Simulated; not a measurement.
SnS₂ built on the 3R-MoS2 prototype (r2SCAN+rVV10 geometry), in the program:

```cif
data_structure
_symmetry_space_group_name_H-M 'P 1'
_symmetry_Int_Tables_number 1
_cell_length_a 6.4226
_cell_length_b 6.4226
_cell_length_c 6.4226
_cell_angle_alpha 32.357
_cell_angle_beta 32.357
_cell_angle_gamma 32.357
_cell_volume 67.46
loop_
_atom_site_label
_atom_site_type_symbol
_atom_site_fract_x
_atom_site_fract_y
_atom_site_fract_z
_atom_site_occupancy
Sn1 Sn 0.00000 0.00000 0.00000 1
S1 S 0.42113 0.42113 0.42113 1
S2 S 0.24553 0.24553 0.24553 1
```

G0W0@PBE with 253 empty bands, a screening cutoff of 140 eV and a 4×4×4 mesh (PAW, contour deformation) gives 1.207 eV over the mesh points, from a PBE gap of 0.644 eV; it sums over 266 bands with 257 plane waves in the screening and a wave cutoff of 420 eV. No extrapolation in bands, cutoff or mesh was made for G0W0. Spin-unpolarised throughout. Whether this structure exists isn't addressed.

(1) Estimate the gap with empty bands 466, screening cutoff 210 eV.

(2) Another run gave a Kohn-Sham gap of 0.452 eV and a G0W0 gap of 1.122 eV, summing over 266 bands with 257 plane waves in the screening and a wave cutoff of 420 eV. What was changed?

Results:

(1) 1.203 eV (-0.004 eV), from a Kohn-Sham gap of 0.644 eV.

(2) Starting point LDA. The Kohn-Sham gap has moved while bands and screening basis stay.

No spin-orbit coupling is included; it can move band edges with weight on the heavy atoms by tenths of an eV.

Time and hardware: 3 timed runs behind this (inputs of 3 atoms) took 2.3 to 12 min of wall time each, on 2 threads of Intel Xeon Platinum 8488C (Sapphire Rapids). Launch command: `dft run input.yaml --threads 2 --pin off --max-ram 3686MiB --backend cpu --events-out ev --progress --plain --runs-dir out`. The hosts were shared, so the times are rough. The program was a development build.
